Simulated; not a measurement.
All numbers below come from an electronic-structure code, DFT PBE, scalar-relativistic, plane waves, PAW. Settings: cutoff 420 eV, Γ-centred meshes spaced at most about 0.3 Å⁻¹, and about 0.25 Å⁻¹ or finer for metals (2π included), Gaussian smearing. Spin is collinear.

Each guess is relaxed in cell and atoms at zero pressure, on a coarse mesh first where it starts far from rest and then on a converged one. The steps can't lower the symmetry of the start, but it can rise. Energies are static (0 K, no zero-point motion).

Two unrelaxed guesses for Mg3TiN:

A. (collinear spin from parallel moments)

```cif
data_structure
_symmetry_space_group_name_H-M 'Pm-3m'
_symmetry_Int_Tables_number 221
_cell_length_a 4.0599
_cell_length_b 4.0599
_cell_length_c 4.0599
_cell_angle_alpha 90.000
_cell_angle_beta 90.000
_cell_angle_gamma 90.000
_cell_volume 66.92
loop_
_atom_site_label
_atom_site_type_symbol
_atom_site_symmetry_multiplicity
_atom_site_Wyckoff_symbol
_atom_site_fract_x
_atom_site_fract_y
_atom_site_fract_z
_atom_site_occupancy
Mg1 Mg 3 d 0.50000 0.00000 0.00000 1
Ti1 Ti 1 b 0.50000 0.50000 0.50000 1
N1 N 1 a 0.00000 0.00000 0.00000 1
```

B. (collinear spin from parallel moments)

```cif
data_structure
_symmetry_space_group_name_H-M 'P4/mmm'
_symmetry_Int_Tables_number 123
_cell_length_a 3.4859
_cell_length_b 3.4859
_cell_length_c 7.5901
_cell_angle_alpha 90.000
_cell_angle_beta 90.000
_cell_angle_gamma 90.000
_cell_volume 92.23
loop_
_atom_site_label
_atom_site_type_symbol
_atom_site_symmetry_multiplicity
_atom_site_Wyckoff_symbol
_atom_site_fract_x
_atom_site_fract_y
_atom_site_fract_z
_atom_site_occupancy
Mg1 Mg 1 c 0.50000 0.50000 0.00000 1
Mg2 Mg 2 g 0.00000 0.00000 0.77103 1
Ti1 Ti 1 a 0.00000 0.00000 0.00000 1
N1 N 1 b 0.00000 0.00000 0.50000 1
```

Question: Do they relax into the same structure? If not, which is lower?

Answer: No. A ends lower, by 0.94 eV/atom. A: Pm-3m at 13.4 Å³/atom → Pm-3m (antiperovskite type) at 16.7 Å³/atom; B: P4/mmm at 18.4 Å³/atom → P4/mmm at 28.6 Å³/atom. Counting Mg or Ti atoms around N (for each partner element, those within 1.25 times its shortest distance or 1.15 times the sum of covalent radii, where it is the nearest in units of that sum or under 1.3), the end of A has N 6 and the end of B has N 2. End of A. Conventional cell: a = 4.372 Å. Mg is surrounded by 2 N at 2.19 Å, 4 Ti at 3.09 Å and 8 Mg at 3.09 Å; Ti is surrounded by 12 Mg at 3.09 Å; around N lie 6 Mg at 2.19 Å. End of B. Conventional cell: a = 3.861 Å, c = 9.596 Å. Mg on a site of symmetry 4/mmm is surrounded by 4 Ti at 2.73 Å; around Ti lie 6 Mg at 2.73–2.86 Å; N has 2 Mg at 1.94 Å; 1 more site not described.

Ends held by symmetry can be saddle points. Even the lowest of the cells shown lies +0.15 eV/atom against the elements. The magnetic state reached may not be the lowest. Some candidate types were left out of the draw beforehand, so a known form may be missing.
